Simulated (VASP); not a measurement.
# GaAs: Ga into a neighbouring Ga vacancy

Wanted: the minimum-energy path in GaAs for this move: Ga into a neighbouring Ga vacancy. The start is a cell from a database of measured crystal structures.

Program: VASP 6.6.1. Level of theory: PBEsol; plane waves and PAW (As, Ga), in the first sound run; inputs show where later runs differ. Results are calculated unless marked as measured.

## 1. The host crystal

The structure is cubic, space group F-43m (No. 216). The conventional cell has a = 5.654 Å, b = 5.654 Å, c = 5.654 Å, α = 90.00°, β = 90.00°, γ = 90.00°. Nearest to As lie 4 Ga at 2.45 Å. Nearest to Ga lie 4 As at 2.45 Å. Farther neighbours are not listed.

Structure file:

```xyz
2
Lattice="0.0000 2.8268 2.8268 2.8268 0.0000 2.8268 2.8268 2.8268 0.0000" Properties=species:S:1:pos:R:3 pbc="T T T"
As    4.2403    4.2403    4.2403
Ga    0.0000    0.0000    0.0000
```

## 2. Relax the host

First cell and atoms are relaxed at a raised cutoff, so that later runs start from this functional's own cell.

The input, INCAR:

```
SYSTEM = GaAs
PREC = Accurate
ENCUT = 350
EDIFF = 1E-06
NELM = 120
ISMEAR = 0
SIGMA = 0.1
LREAL = .FALSE.
ALGO = Normal
GGA = PS
NBANDS = 10
LORBIT = 11
LWAVE = .FALSE.
LCHARG = .FALSE.
KPAR = 6
LASPH = .TRUE.
IBRION = 2
NSW = 40
ISIF = 3
EDIFFG = -0.02
POTIM = 0.4
```

The input, POSCAR:

```
GaAs
1.0
    0.0000000000      2.8268500000      2.8268500000
    2.8268500000      0.0000000000      2.8268500000
    2.8268500000      2.8268500000      0.0000000000
As Ga
1 1
Direct
    0.7500000000      0.7500000000      0.7500000000
    0.0000000000      0.0000000000      0.0000000000
```

The input, KPOINTS:

```
Automatic mesh
0
Gamma
6 6 6
0 0 0
```

PAW data sets: As and Ga (PBE family, release 64).

Run with:

```
mpirun -np 6 vasp_std
```

Output:

```text
[banner, memory and clock lines left out]
running    6 mpi-ranks, on    1 nodes
 distrk:  each k-point on    1 cores,    6 groups
 distr:  one band on    1 cores,    1 groups

 POSCAR found type information on POSCAR AsGa
 POSCAR found :  2 types and       2 ions
|                                                                             |
|           W    W    AA    RRRRR   N    N  II  N    N   GGGG   !!!           |
|           W    W   A  A   R    R  NN   N  II  NN   N  G    G  !!!           |
|           W    W  A    A  R    R  N N  N  II  N N  N  G       !!!           |
|           W WW W  AAAAAA  RRRRR   N  N N  II  N  N N  G  GGG   !            |
|           WW  WW  A    A  R   R   N   NN  II  N   NN  G    G                |
|           W    W  A    A  R    R  N    N  II  N    N   GGGG   !!!           |
|                                                                             |
|     For optimal performance we recommend to set                             |
|       NCORE = 2 up to number-of-cores-per-socket                            |
|     NCORE specifies how many cores store one orbital (NPAR=cpu/NCORE).      |
|     This setting can greatly improve the performance of VASP for DFT.       |
|     The default, NCORE=1 might be grossly inefficient on modern             |
|     multi-core architectures or massively parallel machines. Do your        |
|     Unfortunately you need to use the default for GW and RPA                |
|     calculations (for HF NCORE is supported but not extensively tested      |
|     yet).                                                                   |
|                                                                             |

|                                                                             |
|               ----> ADVICE to this user running VASP <----                  |
|                                                                             |
|     You enforced a specific xc type in the INCAR file but a different       |
|     [... a line on the potential file left out ...]
|     I HOPE YOU KNOW WHAT YOU ARE DOING!                                     |
|                                                                             |

 LDA part: xc-table for (Slater+PW92), standard interpolation
 POSCAR, INCAR and KPOINTS ok, starting setup
 FFT: planning ... GRIDC
 FFT: planning ... GRID_SOFT
 FFT: planning ... GRID
 WAVECAR not read
 entering main loop
       N       E                     dE             d eps       ncg     rms          rms(c)
DAV:   1     0.104844115304E+02    0.10484E+02   -0.27469E+03   320   0.499E+02
DAV:   2    -0.863364404495E+01   -0.19118E+02   -0.18269E+02   422   0.865E+01
DAV:   3    -0.925324888205E+01   -0.61960E+00   -0.61838E+00   388   0.154E+01
DAV:   4    -0.925574258153E+01   -0.24937E-02   -0.24935E-02   366   0.107E+00
DAV:   5    -0.925575090671E+01   -0.83252E-05   -0.83254E-05   390   0.636E-02    0.394E+00
DAV:   6    -0.909785542616E+01    0.15790E+00   -0.22580E-01   336   0.187E+00    0.231E+00
DAV:   7    -0.905246122404E+01    0.45394E-01   -0.12533E-01   354   0.157E+00    0.559E-01
DAV:   8    -0.905048347055E+01    0.19778E-02   -0.97794E-03   346   0.486E-01    0.901E-02
DAV:   9    -0.905061204439E+01   -0.12857E-03   -0.44780E-04   368   0.132E-01    0.524E-02
DAV:  10    -0.905064323239E+01   -0.31188E-04   -0.34554E-05   372   0.365E-02    0.821E-03
DAV:  11    -0.905064623226E+01   -0.29999E-05   -0.89767E-06   368   0.147E-02    0.642E-03
DAV:  12    -0.905064613551E+01    0.96752E-07   -0.12001E-06   220   0.531E-03
   1 F= -.90506461E+01 E0= -.90506455E+01  d E =-.905065E+01
 curvature:   0.00 expect dE= 0.000E+00 dE for cont linesearch  0.000E+00
 trial: gam= 0.00000 g(F)=  0.956E-48 g(S)=  0.557E-02 ort = 0.000E+00 (trialstep = 0.100E+01)
 search vector abs. value=  0.557E-02
 bond charge predicted
       N       E                     dE             d eps       ncg     rms          rms(c)
DAV:   1    -0.905687205657E+01   -0.62258E-02   -0.95546E-02   340   0.144E+00    0.304E-01
DAV:   2    -0.905378379949E+01    0.30883E-02   -0.53419E-03   336   0.354E-01    0.147E-01
DAV:   3    -0.905290806247E+01    0.87574E-03   -0.25560E-03   328   0.219E-01    0.489E-02
DAV:   4    -0.905284801431E+01    0.60048E-04   -0.13283E-04   350   0.577E-02    0.226E-02
DAV:   5    -0.905284092758E+01    0.70867E-05   -0.15768E-05   368   0.204E-02    0.137E-02
DAV:   6    -0.905284156029E+01   -0.63271E-06   -0.68688E-07   312   0.447E-03
   2 F= -.90528416E+01 E0= -.90528288E+01  d E =-.219542E-02
 trial-energy change:   -0.002195  1 .order   -0.002243   -0.005572    0.001087
 step:   0.8308(harm=  0.8368)  dis= 0.00000  next Energy=    -9.052934 (dE=-0.229E-02)
 bond charge predicted
       N       E                     dE             d eps       ncg     rms          rms(c)
DAV:   1    -0.905304369850E+01   -0.20277E-03   -0.27246E-03   344   0.245E-01    0.519E-02
DAV:   2    -0.905295684904E+01    0.86849E-04   -0.15017E-04   336   0.593E-02    0.251E-02
DAV:   3    -0.905293337080E+01    0.23478E-04   -0.73497E-05   328   0.372E-02    0.860E-03
DAV:   4    -0.905293214241E+01    0.12284E-05   -0.37697E-06   352   0.973E-03    0.398E-03
DAV:   5    -0.905293211558E+01    0.26835E-07   -0.44733E-07   168   0.349E-03
   3 F= -.90529321E+01 E0= -.90529239E+01  d E =-.228598E-02
 curvature:  -0.42 expect dE=-0.690E-07 dE for cont linesearch -0.690E-07
 trial: gam=-0.00541 g(F)=  0.245E-47 g(S)=  0.165E-06 ort = 0.303E-04 (trialstep = 0.966E+00)
 search vector abs. value=  0.105E-09
 reached required accuracy - stopping structural energy minimisation
```

The job ended after 7.8 s (6 MPI ranks of AMD EPYC 7R43, shared host; peak memory 0.7 GiB).

The logs omit lines about the potential files and the build; timing stands in the text.

Parts of OUTCAR (step 2):

```text
ion  position               nearest neighbor table
   1  0.750  0.750  0.750-   2 2.45   2 2.45   2 2.45   2 2.45
   2  0.000  0.000  0.000-   1 2.45   1 2.45   1 2.45   1 2.45

  LATTYP: Found a face centered cubic cell.
 ALAT       =     5.6537000000

 Subroutine GETGRP returns: Found 24 space group operations
 (whereof 24 operations were pure point group operations)

The static configuration has the point symmetry T_d .

 Found     16 irreducible k-points:

   k-points           NKPTS =     16   k-points in BZ     NKDIM =     16   number of bands    NBANDS=     10

   dimension x,y,z NGX =    24 NGY =   24 NGZ =   24
   dimension x,y,z NGXF=    48 NGYF=   48 NGZF=   48

   ENCUT  =  350.0 eV  25.72 Ry    5.07 a.u.   6.10  6.10  6.10*2*pi/ulx,y,z

   NELECT =       8.0000    total number of electrons

 k-points in reciprocal lattice and weights: Automatic mesh
   0.00000000  0.00000000  0.00000000       0.005
   0.16666667  0.00000000  0.00000000       0.037
   0.33333333  0.00000000  0.00000000       0.037
   0.50000000  0.00000000  0.00000000       0.019
   0.16666667  0.16666667  0.00000000       0.028
   0.33333333  0.16666667  0.00000000       0.111
   0.50000000  0.16666667  0.00000000       0.111
  -0.33333333  0.16666667  0.00000000       0.111
  -0.16666667  0.16666667  0.00000000       0.056
[...]
-0.33333333  0.33333333  0.16666667       0.111
  -0.33333333  0.50000000  0.16666667       0.056

 average (electrostatic) potential at core
       1 -51.4476       2 -14.5568

 E-fermi :   2.7221

 k-point     1 :       0.0000    0.0000    0.0000
  band No.  band energies     occupation
      1     -10.1134      2.00000
      2       2.5098      1.99732
      3       2.5098      1.99732
      4       2.5098      1.99732
      5       2.9095      0.00804
      6       6.2269      0.00000
      7       6.2269      0.00000
      8       6.2269      0.00000
      9       9.8864      0.00000
    ...

 k-point     2 :       0.1667    0.0000    0.0000
  band No.  band energies     occupation
      1      -9.8222      2.00000
      2      -0.2184      2.00000
      3       2.1359      2.00000
      4       2.1359      2.00000
      5       4.0700      0.00000
      6       6.7669      0.00000
      7       6.7669      0.00000
      8       7.1093      0.00000
      9      11.2592      0.00000
    ...

 k-point     3 :       0.3333    0.0000    0.0000
  band No.  band energies     occupation
      1      -9.0629      2.00000
      2      -2.8421      2.00000
      3       1.6004      2.00000
      4       1.6004      2.00000
      5       3.6529      0.00000
      6       7.1748      0.00000
      7       7.1748      0.00000
      8       9.6074      0.00000
      9      11.0764      0.00000
    ...

  Total        0.0016887      0.0016887      0.0016887      0.0000000      0.0000000     -0.0000000
  in kB        0.0590015      0.0590015      0.0590015      0.0000000      0.0000000     -0.0000000
  external PRESSURE =       0.0590015 kB  Pullay stress =       0.0000000 kB

  energy-cutoff  :      350.00
  volume of cell :       45.86
      direct lattice vectors                 reciprocal lattice vectors
    -0.000000000  2.840910310  2.840910310    -0.175999924  0.175999924  0.175999924
     2.840910310  0.000000000  2.840910310     0.175999924 -0.175999924  0.175999924
     2.840910310  2.840910310 -0.000000000     0.175999924  0.175999924 -0.175999924

 POSITION                                       TOTAL-FORCE (eV/Angst)
 -----------------------------------------------------------------------------------
      4.26137      4.26137      4.26137         0.000000     -0.000000     -0.000000
      0.00000      0.00000      0.00000        -0.000000      0.000000      0.000000
 -----------------------------------------------------------------------------------
    total drift:                               -0.000000     -0.000000     -0.000000

  FREE ENERGIE OF THE ION-ELECTRON SYSTEM (eV)
  ---------------------------------------------------
  free  energy   TOTEN  =        -9.0529321156 eV

  energy  without entropy=       -9.0529156788  energy(sigma->0) =       -9.05292390

 reached required accuracy - stopping structural energy minimisation

 total charge
# of ion       s       p       d       tot
------------------------------------------
    1        1.212   1.590   0.027   2.829
    2        1.090   1.189   0.134   2.413
--------------------------------------------------
tot          2.302   2.778   0.162   5.242

[... 3 further parts left out ...]
```

CONTCAR:

```
GaAs
   1.00000000000000
    -0.0000000000000000    2.8409103100108162    2.8409103100108162
     2.8409103100108162    0.0000000000000000    2.8409103100108162
     2.8409103100108162    2.8409103100108162   -0.0000000000000000
  As              Ga
     1     1
Direct
     0.7500000000000000    0.7500000000000000    0.7500000000000000
     0.0000000000000000    0.0000000000000000    0.0000000000000000
```

The gap is read on the k-mesh alone, so it is an upper bound where the band edges lie off the mesh. The PAW data sets were made with PBE, which is usual practice but a small mismatch for other functionals. The data set Ga keeps the semicore shell frozen, which is cheaper and a little less accurate. The run keeps the 24 symmetry operations of its start, so it cannot find a distortion of lower symmetry.

The steps of the relaxation:

```csv
step,energy less that of the first step (eV),largest force (eV/Å),pressure (GPa),volume (Å³)
1,0.0000,0.0000,1.10,45.18
2,-0.0022,0.0000,-0.21,46.00
3,-0.0023,0.0000,0.01,45.86
```

| conventional cell, symmetrised | before | after | change |
| --- | --- | --- | --- |
| a (Å) | 5.654 | 5.682 | +0.5 % |
| b (Å) | 5.654 | 5.682 | +0.5 % |
| c (Å) | 5.654 | 5.682 | +0.5 % |
| volume (Å³/atom) | 22.59 | 22.93 | +1.5 % |

The relaxed structure:

```cif
data_structure
_symmetry_space_group_name_H-M 'P 1'
_symmetry_Int_Tables_number 1
_cell_length_a 4.0177
_cell_length_b 4.0177
_cell_length_c 4.0177
_cell_angle_alpha 60.000
_cell_angle_beta 60.000
_cell_angle_gamma 60.000
_cell_volume 45.86
loop_
_atom_site_label
_atom_site_type_symbol
_atom_site_fract_x
_atom_site_fract_y
_atom_site_fract_z
_atom_site_occupancy
As1 As 0.75000 0.75000 0.75000 1
Ga2 Ga 0.00000 0.00000 0.00000 1
```

Numbers from this step:

```
electronic cycles                               : 23
electrons                                       : 8
free energy (TOTEN)                             : -9.053 eV
Fermi energy                                    : 2.722 eV
labelled metallic, from the levels on this mesh : no
gap on the k-mesh                               : 0.3997 eV
least direct gap on the k-mesh                  : 0.3997 eV
```

The run ended after 3 ionic steps, 0.002 eV below its first step, once forces and stress met EDIFFG = -0.02.

(Part 1 of 5 ends here.)

[Lines on the potential files, build, host, timing and source positions are cut from VASP's logs without a mark.]

[Logs are printed without paths, hosts, clocks, repeated set-up lines and the standing remarks that a program may print on its own settings, such as how far it seeks lower states.]

[Hosts, paths, dates, database ids (printed as entryN), source tags and the programs' standing remarks are cut or masked in the printed files.]

[Runs that stopped without an error message from VASP are left out.]
